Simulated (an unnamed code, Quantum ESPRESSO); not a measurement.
# Gate doping of H-SiC-H chair, 1 layer, part 2 of 7

How rigid are the bands of H-SiC-H chair, 1 layer under field-effect doping?

Quantum ESPRESSO 7.5; plane-wave DFT, PBE, GBRV ultrasoft pseudopotentials; geometry by the unnamed code with PAW datasets.

So far: The starting structure; Geometry from the unnamed code.

**3. SCF with pw.x: neutral sheet, no gate**

The neutral sheet is the reference for densities and bands.

Level of this step: plane-wave DFT, PBE, GBRV ultrasoft pseudopotentials (Quantum ESPRESSO 7.5).

Contents of g0.in:

```
&control
  prefix = 'g0'
  outdir = './out'
  pseudo_dir = './pseudo'
  calculation = 'scf'
  tprnfor = .true.
  tefield = .true.
  dipfield = .true.
/
&system
  ibrav = 0
  nat = 4
  ntyp = 3
  ecutwfc = 40
  ecutrho = 200
  occupations = 'smearing'
  smearing = 'fd'
  degauss = 0.004
  edir = 3
  emaxpos = 0.218953
  eopreg = 0.01
  eamp = 0.0
  nbnd = 11
/
&electrons
  conv_thr = 1e-07
  mixing_beta = 0.4
  electron_maxstep = 120
  mixing_mode = 'local-TF'
/
ATOMIC_SPECIES
  H   1.0080  h_pbe_v1.4.uspp.F.UPF
  C   12.0110  c_pbe_v1.2.uspp.F.UPF
  Si  28.0850  si_pbe_v1.uspp.F.UPF
CELL_PARAMETERS angstrom
  3.12292900014648 0.00000000000000 0.00000000000000
  -1.56146450007324 2.70453584834199 -0.00000000000000
  0.00000000000000 -0.00000000000000 25.11333333330000
ATOMIC_POSITIONS crystal
  H   0.666666666667 0.333333333333 0.437109687646
  C   0.666666666667 0.333333333333 0.481190903832
  Si  0.333333333333 0.666666666667 0.504088042999
  H   0.333333333333 0.666666666667 0.563674545823
K_POINTS automatic
  12 12 1 0 0 0
```

Run with:

```sh
OMP_NUM_THREADS=1 mpirun -n 2 pw.x -nk 2 -in g0.in > g0.out
```

What it wrote:

```text
Program PWSCF v.7.5 starts
[citation notice left out]

     Parallel version (MPI & OpenMP), running on       2 processor cores
     Number of MPI processes:                 2
     Threads/MPI process:                     1

     MPI processes distributed on     1 nodes
[...]
Current dimensions of program PWSCF are:
     Max number of different atomic species (ntypx) = 10
     Max number of k-points (npk) =  40000
     Max angular momentum in pseudopotentials (lmaxx) =  4
     Presently no symmetry can be used with electric field

     K-points division:     npool     =       2
     Subspace diagonalization in iterative solution of the eigenvalue problem:
     a serial algorithm will be used

     G-vector sticks info
     --------------------
     sticks:   dense  smooth     PW     G-vecs:    dense   smooth      PW
     Sum         475     379    127                68187    48893    9657

     Using Slab Decomposition

     bravais-lattice index     =            0
     lattice parameter (alat)  =       5.9015  a.u.
     unit-cell volume          =    1431.3829 (a.u.)^3
     number of atoms/cell      =            4
     number of atomic types    =            3
     number of electrons       =        10.00
     number of Kohn-Sham states=           11
     kinetic-energy cutoff     =      40.0000  Ry
     charge density cutoff     =     200.0000  Ry
     scf convergence threshold =      1.0E-07
     mixing beta               =       0.4000
     number of iterations used =            8  local-TF  mixing
     Exchange-correlation= SLA  PW   PBE  PBE
                           (   1   4   3   4   0   0   0)

     celldm(1)=   5.901481  celldm(2)=   0.000000  celldm(3)=   0.000000
     celldm(4)=   0.000000  celldm(5)=   0.000000  celldm(6)=   0.000000

     crystal axes: (cart. coord. in units of alat)
               a(1) = (   1.000000   0.000000   0.000000 )
               a(2) = (  -0.500000   0.866025  -0.000000 )
               a(3) = (   0.000000  -0.000000   8.041596 )

     reciprocal axes: (cart. coord. in units 2 pi/alat)
               b(1) = (  1.000000  0.577350  0.000000 )
               b(2) = ( -0.000000  1.154701  0.000000 )
               b(3) = ( -0.000000  0.000000  0.124353 )

     PseudoPot. # 1 for H  read from file:
     ./pseudo/h_pbe_v1.4.uspp.F.UPF
     Pseudo is Ultrasoft, Zval =  1.0
     Generated by new atomic code, or converted to UPF format
     Using radial grid of  615 points,  2 beta functions with:
                l(1) =   0
                l(2) =   0
     Q(r) pseudized with  8 coefficients,  rinner =    0.700

     PseudoPot. # 2 for C  read from file:
     ./pseudo/c_pbe_v1.2.uspp.F.UPF
     Pseudo is Ultrasoft + core correction, Zval =  4.0
     Generated by new atomic code, or converted to UPF format
     Using radial grid of  721 points,  4 beta functions with:
                l(1) =   0
                l(2) =   0
                l(3) =   1
                l(4) =   1
     Q(r) pseudized with  8 coefficients,  rinner =    1.100   1.100   1.100

     PseudoPot. # 3 for Si read from file:
     ./pseudo/si_pbe_v1.uspp.F.UPF
     Pseudo is Ultrasoft + core correction, Zval =  4.0
     Generated by new atomic code, or converted to UPF format
     Using radial grid of  899 points,  6 beta functions with:
                l(1) =   0
                l(2) =   0
                l(3) =   1
                l(4) =   1
                l(5) =   2
                l(6) =   2
     Q(r) pseudized with  8 coefficients,  rinner =    0.900   0.900   0.900
                                                       0.900   0.900

     atomic species   valence    mass     pseudopotential
     H                 1.00     1.00800     H ( 1.00)
     C                 4.00    12.01100     C ( 1.00)
     Si                4.00    28.08500     Si( 1.00)

     No symmetry found

   Cartesian axes

     site n.     atom                  positions (alat units)
         1        H      tau(   1) = (   0.5000000   0.2886751   3.5150595  )
         2        C      tau(   2) = (   0.5000000   0.2886751   3.8695428  )
         3        Si     tau(   3) = (  -0.0000000   0.5773503   4.0536724  )
         4        H      tau(   4) = (  -0.0000000   0.5773503   4.5328430  )

     number of k points=    74  Fermi-Dirac smearing, width (Ry)=  0.0040
                       cart. coord. in units 2pi/alat
        k(    1) = (   0.0000000   0.0000000   0.0000000), wk =   0.0138889
        k(    2) = (   0.0000000   0.0962250   0.0000000), wk =   0.0277778
        k(    3) = (   0.0000000   0.1924501   0.0000000), wk =   0.0277778
        k(    4) = (   0.0000000   0.2886751   0.0000000), wk =   0.0277778
        k(    5) = (   0.0000000   0.3849002   0.0000000), wk =   0.0277778
        k(    6) = (   0.0000000   0.4811252   0.0000000), wk =   0.0277778
        k(    7) = (   0.0000000  -0.5773503   0.0000000), wk =   0.0138889
        k(    8) = (   0.0833333   0.0481125   0.0000000), wk =   0.0277778
        k(    9) = (   0.0833333   0.1443376   0.0000000), wk =   0.0277778
        k(   10) = (   0.0833333   0.2405626   0.0000000), wk =   0.0277778
[...]
k(   74) = (  -0.5000000  -0.8660254   0.0000000), wk =   0.0138889

     Dense  grid:    68187 G-vectors     FFT dimensions: (  27,  27, 216)

     Smooth grid:    48893 G-vectors     FFT dimensions: (  24,  24, 192)

     Initial potential from superposition of free atoms

     starting charge       9.9993, renormalised to      10.0000

     negative rho (up, down):  6.334E-04 0.000E+00

     Adding external electric field

     Computed dipole along edir(3) :
        Dipole                0.0003 Ry au,          0.0008 Debye
        Dipole field          0.0000 Ry au,

        Potential amp.       -0.0002 Ry
        Total length         46.9827 bohr

     Starting wfcs are   10 randomized atomic wfcs +    1 random wfcs

     Self-consistent Calculation

     iteration #  1     ecut=    40.00 Ry     beta= 0.40
     Davidson diagonalization with overlap
     ethr =  1.00E-02,  avg # of iterations =  5.8

     negative rho (up, down):  1.046E-04 0.000E+00

     Adding external electric field

     Computed dipole along edir(3) :
        Dipole               -0.0424 Ry au,         -0.1078 Debye
        Dipole field         -0.0004 Ry au,

[...]
total energy              =     -23.45792758 Ry
     estimated scf accuracy    <       0.00414450 Ry

     iteration # 10     ecut=    40.00 Ry     beta= 0.40
[...]
negative rho (up, down):  1.830E-03 0.000E+00

[...]
Dipole               -0.2435 Ry au,         -0.6189 Debye
[...]
total energy              =     -23.45711372 Ry
     estimated scf accuracy    <       0.00196285 Ry

     iteration # 11     ecut=    40.00 Ry     beta= 0.40
[...]
negative rho (up, down):  1.473E-03 0.000E+00

[...]
Dipole               -0.2387 Ry au,         -0.6066 Debye
[...]
total energy              =     -23.45710938 Ry
     estimated scf accuracy    <       0.00070325 Ry

     iteration # 12     ecut=    40.00 Ry     beta= 0.40
[...]
negative rho (up, down):  3.743E-03 0.000E+00

[...]
Dipole               -0.1703 Ry au,         -0.4330 Debye
[...]
total energy              =     -23.45699408 Ry
     estimated scf accuracy    <       0.00051532 Ry

     iteration # 13     ecut=    40.00 Ry     beta= 0.40
[...]
negative rho (up, down):  3.041E-03 0.000E+00

[...]
Dipole               -0.1637 Ry au,         -0.4161 Debye
[...]
total energy              =     -23.45700827 Ry
     estimated scf accuracy    <       0.00007346 Ry

     iteration # 14     ecut=    40.00 Ry     beta= 0.40
[...]
negative rho (up, down):  1.921E-03 0.000E+00

[...]
Dipole               -0.1599 Ry au,         -0.4065 Debye
[...]
total energy              =     -23.45699316 Ry
     estimated scf accuracy    <       0.00003601 Ry

     iteration # 15     ecut=    40.00 Ry     beta= 0.40
[...]
negative rho (up, down):  1.355E-03 0.000E+00

[...]
Dipole               -0.1562 Ry au,         -0.3969 Debye
[...]
total energy              =     -23.45697880 Ry
     estimated scf accuracy    <       0.00001547 Ry

     iteration # 16     ecut=    40.00 Ry     beta= 0.40
[...]
negative rho (up, down):  1.068E-03 0.000E+00

[...]
Dipole               -0.1535 Ry au,         -0.3902 Debye
[...]
total energy              =     -23.45697332 Ry
     estimated scf accuracy    <       0.00000444 Ry

     iteration # 17     ecut=    40.00 Ry     beta= 0.40
[...]
negative rho (up, down):  8.425E-04 0.000E+00

[...]
Dipole               -0.1525 Ry au,         -0.3875 Debye
[...]
total energy              =     -23.45697383 Ry
     estimated scf accuracy    <       0.00000261 Ry

     iteration # 18     ecut=    40.00 Ry     beta= 0.40
[...]
negative rho (up, down):  7.279E-04 0.000E+00

[...]
Dipole               -0.1545 Ry au,         -0.3926 Debye
[...]
total energy              =     -23.45697409 Ry
     estimated scf accuracy    <       0.00000130 Ry

     iteration # 19     ecut=    40.00 Ry     beta= 0.40
[...]
negative rho (up, down):  7.379E-04 0.000E+00

[...]
Dipole               -0.1556 Ry au,         -0.3956 Debye
[...]
total energy              =     -23.45697502 Ry
     estimated scf accuracy    <       0.00000060 Ry

     iteration # 20     ecut=    40.00 Ry     beta= 0.40
[...]
negative rho (up, down):  7.352E-04 0.000E+00

[...]
Dipole               -0.1559 Ry au,         -0.3963 Debye
[...]
total energy              =     -23.45697507 Ry
     estimated scf accuracy    <       0.00000030 Ry

     iteration # 21     ecut=    40.00 Ry     beta= 0.40
[...]
negative rho (up, down):  7.596E-04 0.000E+00

[...]
Dipole               -0.1540 Ry au,         -0.3915 Debye
[...]
End of self-consistent calculation

          k = 0.0000 0.0000 0.0000 (  6041 PWs)   bands (ev):

   -17.5858 -11.2204  -6.5631  -4.2264  -4.2264  -0.4535   1.1604   1.4700
     1.5854   1.8260   2.5351

          k = 0.0000 0.0962 0.0000 (  6057 PWs)   bands (ev):

   -17.4801 -11.1433  -6.5314  -4.7808  -4.3712  -0.3261   1.2979   1.6303
     1.8868   1.9685   2.6405

          k = 0.0000 0.1925 0.0000 (  6062 PWs)   bands (ev):

   -17.1686 -10.9302  -6.5082  -5.9607  -4.7271   0.0332   1.6761   1.7453
     2.0947   2.3892   2.9786

          k = 0.0000 0.2887 0.0000 (  6102 PWs)   bands (ev):

   -16.6717 -10.6601  -7.4684  -6.2807  -5.1444   0.4950   1.2444   2.2314
     2.5336   3.0897   3.5321

          k = 0.0000 0.3849 0.0000 (  6108 PWs)   bands (ev):

   -16.0403 -10.5943  -8.4710  -6.2837  -5.5057   0.3293   1.4992   2.5455
     3.3481   3.7454   4.0807

          k = 0.0000 0.4811 0.0000 (  6112 PWs)   bands (ev):

   -15.4086 -11.0530  -8.7084  -6.3742  -5.7439  -0.0080   1.8483   2.8366
     3.4834   4.6879   5.2765

[...]
the Fermi energy is    -2.7456 ev

!    total energy              =     -23.45697500 Ry
     estimated scf accuracy    <       0.00000010 Ry
     smearing contrib. (-TS)   =      -0.00000000 Ry
     internal energy E=F+TS    =     -23.45697500 Ry

     The total energy is F=E-TS. E is the sum of the following terms:
     one-electron contribution =    -251.80404498 Ry
     hartree contribution      =     127.51987608 Ry
     xc contribution           =      -9.43871144 Ry
     ewald contribution        =     110.26569702 Ry
     electric field correction =       0.00020832 Ry

     convergence has been achieved in  21 iterations

     negative rho (up, down):  7.596E-04 0.000E+00

     Forces acting on atoms (cartesian axes, Ry/au):

     atom    1 type  1   force =     0.00000003   -0.00000001   -0.00433402
     atom    2 type  2   force =    -0.00000005    0.00000004    0.00429212
     atom    3 type  3   force =     0.00000001   -0.00000002   -0.00060163
     atom    4 type  1   force =     0.00000001   -0.00000001    0.00064353

     Total force =     0.006163     Total SCF correction =     0.000215

[...]
=------------------------------------------------------------------------------=
   JOB DONE.
=------------------------------------------------------------------------------=
[key lines of the parts left out:]
Dipole field         -0.0014 Ry au,
```

Read from the output:

```
free energy                          : -319.1484 eV
Fermi energy                         : -2.746 eV
dipole along the normal              : -0.08151 e·Å
valence top, on the run's zero       : -4.226 eV
conduction bottom, on the run's zero : -0.4535 eV
```

The run needed 21 iterations to bring the estimated error under 1e-07 Ry.

**4. Density by pp.x**

plot_num = 0 writes the valence density.

Contents of g0.rho.in:

```
&inputpp
  prefix = 'g0'
  outdir = './out'
  filplot = 'g0.rho.dat'
  plot_num = 0
/
```

Run with:

```sh
OMP_NUM_THREADS=1 mpirun -n 2 pp.x -in g0.rho.in > g0.rho.out
```

What it wrote:

```text
[banner, memory and clock lines left out]
Program POST-PROC v.7.5 starts

          URL

     ./out/g0.save/

     IMPORTANT: XC functional enforced from input :
     Exchange-correlation= PBE
                           (   1   4   3   4   0   0   0)
     Any further DFT definition will be discarded
     Please, verify this is what you really want

     negative rho (up, down):  7.596E-04 0.000E+00

     Adding external electric field

     Computed dipole along edir(3) :
        Dipole               -0.1540 Ry au,         -0.3915 Debye
        Dipole field         -0.0014 Ry au,

        Potential amp.        0.1271 Ry
        Total length         46.9827 bohr

     Calling punch_plot, plot_num =   0
     Writing data to file  g0.rho.dat
     Message from routine chdens:
     namelist plot not found or invalid, exiting
```

Read from the output:

* electrons by integration: 10.00 e

Mean over planes. The valence density, planar mean by z:

| z (Å) | valence density, planar mean (e/Å³) |
| --- | --- |
| 8.0 | 1.8e-5 |
| 8.5 | 8.1e-5 |
| 9.0 | 3.8e-4 |
| 9.5 | 0.00187 |
| 10.0 | 0.00936 |
| 10.5 | 0.0490 |
| 11.0 | 0.180 |
| 11.5 | 0.313 |
| 12.0 | 0.562 |
| 12.5 | 0.537 |
| 13.0 | 0.242 |
| 13.5 | 0.183 |
| 14.0 | 0.177 |
| 14.5 | 0.0811 |
| 15.0 | 0.0179 |
| 15.5 | 0.00372 |
| 16.0 | 7.6e-4 |
| 16.5 | 1.5e-4 |
| 17.0 | 3.1e-5 |

Valence density in the ca plane at fractional y = 0.333, with atoms of H and C within 0.2 Å of it. It is the smooth field of the valence electrons, not physical close to the nuclei.

Values in e/Å³, 5 rows by 16 columns, each cell a mean:
```
0.0 0.0 0.0 0.0 0.0 0.0 0.2 0.9 0.7 0.1 0.0 0.0 0.0 0.0 0.0 0.0
0.0 0.0 0.0 0.0 0.0 0.0 0.9 1.5 0.9 0.1 0.0 0.0 0.0 0.0 0.0 0.0
0.0 0.0 0.0 0.0 0.0 0.0 0.2 0.9 0.7 0.1 0.0 0.0 0.0 0.0 0.0 0.0
0.0 0.0 0.0 0.0 0.0 0.0 0.0 0.2 0.3 0.1 0.0 0.0 0.0 0.0 0.0 0.0
0.0 0.0 0.0 0.0 0.0 0.0 0.0 0.2 0.3 0.1 0.0 0.0 0.0 0.0 0.0 0.0
```
Columns run along c (16.0 Å, from fractional 0.17 to 0.81 of the cell), rows up along a (3.1 Å). Atoms in or near the plane, at fractional coordinates: H at (0.44, 0.67), C at (0.48, 0.67).

**5. Potential by pp.x**

The neutral sheet's potential is written as the reference.

Contents of g0.pot.in:

```
&inputpp
  prefix = 'g0'
  outdir = './out'
  filplot = 'g0.pot.dat'
  plot_num = 11
/
```

Run with:

```sh
OMP_NUM_THREADS=1 mpirun -n 2 pp.x -in g0.pot.in > g0.pot.out
```

[end of part 2 of 7]

[Logs are printed without paths, hosts, clocks, repeated set-up lines and the standing remarks that a program may print on its own settings, such as how far it seeks lower states.]

[Hosts, paths, dates, database ids (printed as entryN), source tags and the programs' standing remarks are cut or masked in the printed files.]

[Maps of the electrostatic potential energy from the unnamed code leave out the sawtooth potential of an applied field or a dipole correction, so their vacuum need not be flat; planar profiles and work functions include it.]
